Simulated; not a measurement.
**Structure optimisation: antimony, diamond**

Level of theory: DFT, BLYP, plane waves (420 eV) with PAW, scalar-relativistic. (PAW data from PBE, frozen cores regenerated.)

k-point mesh 8×8×8, Fermi-Dirac smearing 0.1 eV, no spin polarisation. Cell and atoms relax.

Starting structure:

```yaml
crystal:
  lattice:
    - [0.0, 3.3230904857, 3.3230904857]
    - [3.3230904857, 0.0, 3.3230904857]
    - [3.3230904857, 3.3230904857, 0.0]
  atoms:
    - { symbol: Sb, position: [0.125, 0.125, 0.125] }
    - { symbol: Sb, position: [0.875, 0.875, 0.875] }
hamiltonian:
  xc: blyp
  pseudopotentials:
    kind: paw
    paw:
      Sb: "pseudopotentials/Sb.paw"
basis:
  ecutwfc: 420
  fft_grid_basis: typed
kpoints:
  mp_grid: { grid: [8, 8, 8], shift: [0, 0, 0] }
magnetization:
  spin_polarized: false
scf:
  occupations: { method: fermi_dirac, width: 0.1 }
relax:
  max_steps: 60
  f_tol: 0.01
  cell: {}
output:
  write_density: true
  write_potential: true
  elf: true
  volumetric_format: npy
```

What cell does the relaxation end in?

Fd-3m with a = 7.160 Å; 45.89 Å³ per atom against 36.70 at the start (25.1 %).

How much energy does the relaxation gain?

225.9 meV per atom.

Path of the relaxation (the plane waves are chosen anew near the end, which can shift the energy a little):

```json
{"step": "0", "E − E(final) (meV/atom)": "225.92", "V (Å³/atom)": "36.697", "P (GPa)": "9.49", "max force (eV/Å)": "0.000"}
{"step": "1", "E − E(final) (meV/atom)": "27.50", "V (Å³/atom)": "42.329", "P (GPa)": "2.58", "max force (eV/Å)": "0.000"}
{"step": "2", "E − E(final) (meV/atom)": "3.18", "V (Å³/atom)": "44.897", "P (GPa)": "0.59", "max force (eV/Å)": "0.000"}
{"step": "3", "E − E(final) (meV/atom)": "1.69", "V (Å³/atom)": "45.711", "P (GPa)": "0.05", "max force (eV/Å)": "0.000"}
{"step": "4", "E − E(final) (meV/atom)": "1.69", "V (Å³/atom)": "45.791", "P (GPa)": "0.00", "max force (eV/Å)": "0.000"}
{"step": "5", "E − E(final) (meV/atom)": "0.02", "V (Å³/atom)": "45.791", "P (GPa)": "0.06", "max force (eV/Å)": "0.000"}
{"step": "6", "E − E(final) (meV/atom)": "0.01", "V (Å³/atom)": "45.891", "P (GPa)": "0.00", "max force (eV/Å)": "0.000"}
{"step": "7", "E − E(final) (meV/atom)": "0.00", "V (Å³/atom)": "45.891", "P (GPa)": "0.00", "max force (eV/Å)": "0.000"}
```

The BLYP relaxation behind this (2 atoms in its input) took 10 s on 2 threads of Arm Neoverse V1. The host was shared, so the time is rough. The program was a development build.
